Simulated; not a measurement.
Level: PBE, no spin polarisation; 420 eV; 4×6×4 Γ-centred mesh; cold occupations (width 0.0206 eV); the program, fixed geometry.

Computed maps in the lattice plane spanned by a (left to right, 6.75 Å, 20 points from zero) and c (bottom to top, 7.74 Å, 23 points from zero), 90° apart, at height 0.250 along b. The fields are smooth PAW ones with compensation charges, not the true ones near nuclei.

Valence density. Digits on a logarithmic scale: 0 up to 0.03 e/Å³, each further digit a factor of 1.6, 9 from 1.3 e/Å³ up:
```
44566666568999997543
45665346668999997543
34665246667999996543
34566556656789875433
44566666545566665543
45566665444456666554
56777654433456666655
68999864333456534666
79999975434566524666
89999975434566655666
79999975434456666555
68999865445555555545
56787654578875444444
45555545799997443333
44544445899998533334
77644335999999533346
99964334799997433469
99985333579975433489
99995333345554444599
99984333334455544589
99964444344566655468
66655544445799875445
45556655557999996544
```

ELF. Ten even steps from '0' (0.05) to '9' (0.87):
```
36997435533677753332
47984214643677753332
37873524753467643321
25774226753334333321
23678777643333456532
33346776422356788753
33222344212467655675
33565333212687332575
35777533324798352474
36777633324799522563
36777533311478855542
24665333100014654322
23333231025520132211
13333320289982011111
00123310599995001100
32101100699996000001
99710000399993000017
99950000047630010059
99960010000001220069
99940011000123331049
88510121112333333015
11113432222344423200
01477654322577643320
```

Problem. The cell is LuSiPt. Which atoms lie within 0.2 Å of this plane, and where (fractions of a and c)?

Solution. Si at (0.76, 0.62), Si at (0.26, 0.88), Lu at (0.03, 0.18), Lu at (0.53, 0.32), Pt at (0.14, 0.56), Pt at (0.64, 0.94). The whole cell:
```yaml
crystal:
  lattice:
    - [6.75001, 0.00000, 0.00000]
    - [0.00000, 4.00218, 0.00000]
    - [0.00000, 0.00000, 7.73638]
  atoms:
    - { symbol: Si, position: [0.75730, 0.25000, 0.62230] }
    - { symbol: Si, position: [0.74270, 0.75000, 0.12230] }
    - { symbol: Si, position: [0.25730, 0.25000, 0.87770] }
    - { symbol: Si, position: [0.24270, 0.75000, 0.37770] }
    - { symbol: Lu, position: [0.02570, 0.25000, 0.17790] }
    - { symbol: Lu, position: [0.47430, 0.75000, 0.67790] }
    - { symbol: Lu, position: [0.52570, 0.25000, 0.32210] }
    - { symbol: Lu, position: [0.97430, 0.75000, 0.82210] }
    - { symbol: Pt, position: [0.14480, 0.25000, 0.56310] }
    - { symbol: Pt, position: [0.35520, 0.75000, 0.06310] }
    - { symbol: Pt, position: [0.64480, 0.25000, 0.93690] }
    - { symbol: Pt, position: [0.85520, 0.75000, 0.43690] }
```

Origin: a known structure type with other elements, at an estimated volume, so it need not be a known compound.

Run time: the run behind this (12 atoms in its input) took 3.4 min (wall time) on one thread (processor not recorded). The program was a development build.
